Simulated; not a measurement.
## ThAs in the CrB-type structure

The computed numbers are results of PBE, scalar-relativistic (no spin polarisation) in a plane-wave PAW code at 420 eV, 10×10×8 k-mesh, Gaussian smearing of 0.05 eV; PAW files: the program's generated set soft_2.

```cif
data_structure
_symmetry_space_group_name_H-M 'P 1'
_symmetry_Int_Tables_number 1
_cell_length_a 6.1045
_cell_length_b 6.1045
_cell_length_c 4.5720
_cell_angle_alpha 90.000
_cell_angle_beta 90.000
_cell_angle_gamma 142.371
_cell_volume 104.02
loop_
_atom_site_label
_atom_site_type_symbol
_atom_site_fract_x
_atom_site_fract_y
_atom_site_fract_z
_atom_site_occupancy
Th1 Th 0.87207 0.12793 0.25000 1
Th2 Th 0.12793 0.87207 0.75000 1
As1 As 0.61085 0.38915 0.25000 1
As2 As 0.38915 0.61085 0.75000 1
```

This is a trial structure; measured cells of the compound in the Crystallography Open Database are in space group Fm-3m (rock salt).

- Space group: Cmcm (No. 63)
- Volume: 26.01 Å³/atom
- Band gap: zero (metallic)
- Density of states at the Fermi level: 0.99 states/(eV·atom)
- f electrons (orthogonalised atomic orbitals): Th 0.57

Q: Fill in the Bader charges (PBE).

A: Th 1.53; As -1.53 e.

Q: Estimate the formation energy from the elements (0 K, uncorrected) at this level of theory (PBE).

A: -1.16 eV/atom.

A formal count (Th⁴⁺, As³⁻) leaves 1 electron a formula unit beyond the anions' closed shells. It goes into the bands above the anion p states, which fits the metal found.

For elements this heavy, spin–orbit coupling would shift levels and gaps; it isn't included here.

Cost: the PBE single point behind this (4 atoms in its input) took 73 s of wall time on 2 threads (processor not recorded). The program was a development build.
